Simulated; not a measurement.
# BaAl₄: from a trial structure to a relaxed crystal

Level of theory: DFT PBE, scalar-relativistic, plane waves, PAW. Cutoff 420 eV, Γ-centred k mesh, Gaussian smearing, no spin polarisation in the final step.

The start is a random cell of BaAl₄ with space group P4mm (No. 99), drawn with lower limits on the distances.

```
CELL_PARAMETERS angstrom
4.97346 0.00000 0.00000
0.00000 4.97346 0.00000
0.00000 0.00000 6.14037
ATOMIC_POSITIONS crystal
Ba 0.00000 0.00000 0.67049
Al 0.25000 0.25000 0.00000
Al 0.75000 0.25000 0.00000
Al 0.25000 0.75000 0.00000
Al 0.75000 0.75000 0.00000
```

Cell and atoms relax at zero pressure; the relaxation can't lower the symmetry of the start. After a coarse first stage the cell is made exact in the group found at 0.06 Å.

Formation energies are uncorrected and refer to the elements' standard structures at the same level.

What does it relax into?

It ends in P4/mmm (No. 123). Conventional cell: a = 5.320 Å, c = 6.071 Å. Ba has 8 Al at 3.58 Å; Al is coordinated by 4 Al at 2.64–2.68 Å.

Space group P4/mmm (No. 123). a = 5.320 Å, b = 5.320 Å, c = 6.071 Å, α = 90.00°, β = 90.00°, γ = 90.00°
```csv
atom,site,symmetry,x,y,z
Ba,1b,4/mmm,0.0000,0.0000,0.5000
Al,4j,m.2m,0.2523,0.2523,0.0000
```

What are its volume, energy, density and gap?

The volume per atom is 34.36 Å³. The density is 2.37 g/cm³, the energy over the elements is 0.34 eV/atom and the gap on the 8×8×6 mesh is 0 eV (a metal).

The final run used a 8×8×6 mesh on its 5-atom cell and 0.10 eV smearing. For metals, differences of a few meV/atom aren't resolved. A structure relaxed within its symmetry needn't be a true minimum. The steps took roughly 2 core-minutes in all.